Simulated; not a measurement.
A relaxation of cell and atoms of InP (NiAs type) with the program, at the level PBEsol. It starts from a supercell of the PBEsol minimum, slightly strained and with each coordinate displaced at random by about 0.06 Å.

```yaml
crystal:
  lattice:
    - [7.6038342535, 0.0101257564, 0.0248530153]
    - [-3.7931479645, 6.4257857208, -0.0387499502]
    - [0.0215721971, -0.0263831925, 6.5190672192]
  atoms:
    - { symbol: In, position: [-0.003821577, -0.0021899109, -0.0060566465] }
    - { symbol: In, position: [0.0067497945, -0.0033302082, 0.5147804775] }
    - { symbol: P, position: [0.1721424238, 0.337702669, 0.2565758169] }
    - { symbol: P, position: [0.3300572766, 0.1708677824, 0.743844834] }
    - { symbol: In, position: [0.004277714, 0.5053099098, -0.0047430644] }
    - { symbol: In, position: [0.0114206376, 0.5076309332, 0.4958891687] }
    - { symbol: P, position: [0.1743390818, 0.8415842997, 0.2560128096] }
    - { symbol: P, position: [0.3310243022, 0.6567079368, 0.7628302577] }
    - { symbol: In, position: [0.4915886498, -0.0006455854, -0.0169509292] }
    - { symbol: In, position: [0.4948564072, -0.009895831, 0.489481589] }
    - { symbol: P, position: [0.6721760464, 0.3381756683, 0.2433217853] }
    - { symbol: P, position: [0.8318644473, 0.1590207429, 0.755158536] }
    - { symbol: In, position: [0.5041233076, 0.4987101064, -0.0027724674] }
    - { symbol: In, position: [0.5013450088, 0.5002120637, 0.5000433359] }
    - { symbol: P, position: [0.6573165902, 0.8311859183, 0.2610218672] }
    - { symbol: P, position: [0.8346363072, 0.6643191769, 0.7565991186] }
kpoints:
  mp_grid: { grid: [6, 6, 6] }
hamiltonian:
  xc: pbesol
scf:
  occupations: { method: fermi_dirac, width: 0.05 }
relax:
  f_tol: 0.01
  cell: {}
  max_steps: 120
```

The trajectory has 5 recorded frames, each with fractional positions and then forces in eV/Å along x, y and z. The last, and any step after a large change of cell, is solved on a basis re-selected at its cell; pressure is positive in compression.

Step 1: energy 0.0 meV/atom from step 1, largest force component 0.916 eV/Å, pressure +3.69 GPa; a = 7.604 Å, b = 7.462 Å, c = 6.519 Å, α = 90.59°, β = 89.62°, γ = 120.48°
```
In 0.9962 0.9978 0.9939    -0.072   0.192   0.837
In 0.0067 0.9967 0.5148    -0.524   0.025  -0.916
P  0.1721 0.3377 0.2566    -0.060  -0.355  -0.156
P  0.3301 0.1709 0.7438     0.503  -0.120   0.177
In 0.0043 0.5053 0.9953     0.013  -0.312   0.267
In 0.0114 0.5076 0.4959    -0.182  -0.354   0.099
P  0.1743 0.8416 0.2560    -0.433  -0.078  -0.300
P  0.3310 0.6567 0.7628    -0.037   0.214  -0.286
In 0.4916 0.9994 0.9830     0.213   0.175   0.285
In 0.4949 0.9901 0.4895     0.060   0.509   0.406
P  0.6722 0.3382 0.2433     0.057  -0.137   0.072
P  0.8319 0.1590 0.7552    -0.319   0.288  -0.227
In 0.5041 0.4987 0.9972    -0.134   0.043   0.366
In 0.5013 0.5002 0.5000     0.181   0.015  -0.178
P  0.6573 0.8312 0.2610     0.672   0.102  -0.276
P  0.8346 0.6643 0.7566     0.064  -0.208  -0.171
```

Step 2: energy -14.6 meV/atom from step 1, largest force component 0.526 eV/Å, pressure -1.57 GPa; a = 7.722 Å, b = 7.777 Å, c = 6.509 Å, α = 90.22°, β = 89.96°, γ = 119.90°
```
In 0.9953 0.0052 0.0103     0.252  -0.117  -0.486
In 0.0011 0.0016 0.4976     0.173  -0.094   0.526
P  0.1633 0.3283 0.2564     0.076   0.290  -0.081
P  0.3349 0.1665 0.7466    -0.063   0.052   0.029
In 0.0013 0.4972 0.9978    -0.062   0.173  -0.057
In 0.9987 0.4957 0.4955    -0.099   0.195   0.162
P  0.1638 0.8320 0.2539     0.184  -0.032  -0.074
P  0.3342 0.6689 0.7567     0.133  -0.133  -0.083
In 0.5011 0.9997 0.9931    -0.143  -0.048  -0.042
In 0.5048 0.9992 0.4858    -0.206   0.004   0.254
P  0.6681 0.3313 0.2421    -0.007   0.000   0.096
P  0.8326 0.1679 0.7516     0.078  -0.054  -0.058
In 0.4993 0.5001 0.0029     0.016  -0.015  -0.319
In 0.5037 0.4972 0.4953     0.044  -0.017   0.381
P  0.6724 0.8311 0.2612    -0.294  -0.079  -0.168
P  0.8394 0.6734 0.7583    -0.082  -0.127  -0.080
```

Step 3: energy -25.1 meV/atom from step 1, largest force component 0.011 eV/Å, pressure -0.07 GPa; a = 7.638 Å, b = 7.647 Å, c = 6.539 Å, α = 89.97°, β = 89.99°, γ = 119.97°
```
In 0.0010 0.0003 0.0004     0.000  -0.004   0.007
In 0.0008 0.9996 0.5005     0.002   0.004  -0.001
P  0.1677 0.3333 0.2508    -0.001  -0.006  -0.003
P  0.3343 0.1663 0.7504    -0.002   0.002  -0.002
In 0.0010 0.4998 0.0001    -0.002  -0.002   0.005
In 0.0006 0.4998 0.5001     0.005   0.001   0.005
P  0.1673 0.8329 0.2503     0.000   0.005  -0.003
P  0.3343 0.6663 0.7504    -0.002  -0.001  -0.008
In 0.5007 0.9993 0.9995    -0.001   0.005   0.011
In 0.5008 0.9996 0.4995     0.000  -0.002   0.010
P  0.6674 0.3328 0.2503     0.001   0.001  -0.009
P  0.8342 0.1666 0.7505     0.000  -0.002  -0.004
In 0.5007 0.4997 0.0003     0.007  -0.001   0.004
In 0.5013 0.4996 0.5004    -0.008   0.002   0.000
P  0.6675 0.8330 0.2508     0.003  -0.001  -0.009
P  0.8343 0.6666 0.7508     0.000   0.000  -0.002
```

Step 4: energy -25.2 meV/atom from step 1, largest force component 0.001 eV/Å, pressure +0.02 GPa; a = 7.645 Å, b = 7.645 Å, c = 6.531 Å, α = 90.01°, β = 90.00°, γ = 120.00°
```
In 0.0009 0.9998 0.0003     0.000   0.000   0.000
In 0.0009 0.9997 0.5003     0.000   0.000   0.001
P  0.1676 0.3331 0.2504     0.000   0.000  -0.001
P  0.3342 0.1664 0.7503     0.000   0.000   0.000
In 0.0009 0.4997 0.0003     0.000   0.000   0.000
In 0.0008 0.4997 0.5003     0.000   0.000   0.000
P  0.1675 0.8330 0.2503     0.000   0.000   0.000
P  0.3342 0.6664 0.7503     0.000   0.000   0.000
In 0.5009 0.9997 0.0002     0.000   0.000   0.001
In 0.5009 0.9997 0.5002     0.000   0.000   0.001
P  0.6675 0.3330 0.2503     0.000   0.001   0.000
P  0.8342 0.1664 0.7503     0.000  -0.001  -0.001
In 0.5009 0.4997 0.0003     0.000   0.000   0.000
In 0.5009 0.4997 0.5003     0.000   0.000   0.000
P  0.6676 0.8330 0.2503     0.000   0.000   0.000
P  0.8342 0.6664 0.7504     0.000  -0.001  -0.001
```

Step 5: energy -25.4 meV/atom from step 1, largest force component 0.001 eV/Å, pressure +0.02 GPa; a = 7.645 Å, b = 7.645 Å, c = 6.531 Å, α = 90.01°, β = 90.00°, γ = 120.00°
```
In 0.0009 0.9998 0.0003     0.000   0.000   0.000
In 0.0009 0.9997 0.5003     0.000   0.000   0.001
P  0.1676 0.3331 0.2504     0.000   0.000  -0.001
P  0.3342 0.1664 0.7503     0.000   0.000   0.000
In 0.0009 0.4997 0.0003     0.000   0.000   0.000
In 0.0008 0.4997 0.5003     0.000   0.000   0.000
P  0.1675 0.8330 0.2503     0.000   0.000   0.000
P  0.3342 0.6664 0.7503     0.000   0.000   0.000
In 0.5009 0.9997 0.0002     0.000   0.000   0.001
In 0.5009 0.9997 0.5002     0.000   0.000   0.001
P  0.6675 0.3330 0.2503     0.000   0.001   0.000
P  0.8342 0.1664 0.7503     0.000  -0.001  -0.001
In 0.5009 0.4997 0.0003     0.000   0.000   0.000
In 0.5009 0.4997 0.5003     0.000   0.000   0.000
P  0.6676 0.8330 0.2503     0.000   0.000   0.000
P  0.8342 0.6664 0.7504     0.000  -0.001  -0.001
```

In 4 steps the volume changed by +3.7 %; between the first SCF and the last, each on a basis chosen for its cell, the energy fell by 25.4 meV an atom. At the end: space group P6_3/mmc (No. 194), hexagonal; conventional cell a = 3.823 Å, c = 6.531 Å, 20.66 Å³ an atom. In is surrounded by 6 P at 2.74–2.75 Å; P is surrounded by 6 In at 2.74–2.75 Å.

Question: What wall time did it need on 1 × NVIDIA H100 80GB HBM3 with 2 threads of AMD EPYC 7R13 Processor (Zen 3), on a shared host, and how much host memory at the peak?

Answer: About 43 s, with a peak of 1.4 GiB.

The structure was generated, not taken from experiment, and needn't be the ground state; spin polarisation is off.

Overlapping bands make a metal at that level, for which these meshes are coarse; small forces, stresses and energy differences are uncertain.
